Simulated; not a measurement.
Crystal: TiAs.

```
Ti As
1.0
     3.58633    0.00000    0.00000
     0.00000    3.58633    0.00000
     0.00000    0.00000    2.80932
Ti As
1 1
Cartesian
  0.0000 0.0000 0.0000
  1.7932 1.7932 0.0000
```

The cell was built by a generator and needn't be a form met in nature.

Base run:

```yaml
Program: an electronic-structure code
Functional: revPBE
Potentials_or_basis: built-in PAW
Cutoff: 420 eV
Density_cutoff: 1680 eV
k_mesh: 8 × 8 × 9
Occupations: fermi-dirac, width 0.05 eV
Spin: no spin polarisation
```

Its results: band gap on the k mesh none (metal or under the smearing width); pressure 6.9 GPa.

Task: The run is repeated on the same cell with these changes: functional from revPBE to r2SCAN; cutoff from 420 eV to 500 eV; density cutoff from 1680 eV to 2000 eV. What comes out?

Result: Band gap on the k mesh none (metal or under the smearing width); pressure 4.4 GPa.

Caveats: the PAW data sets come from PBE, with cores solved anew for the run's functional, which leaves a small shift of forces and pressure; the potentials were made for another functional, which shifts forces and pressure (some runs).

Not every run made on this cell is shown here.

Wall times with 2 atoms in the input: revPBE band structure, 2 s; r2SCAN band structure, 6.5 s. They ran on 2 threads of Arm Neoverse V2. This isn't a like-for-like benchmark. The hosts were shared with other jobs. The program was a development build.
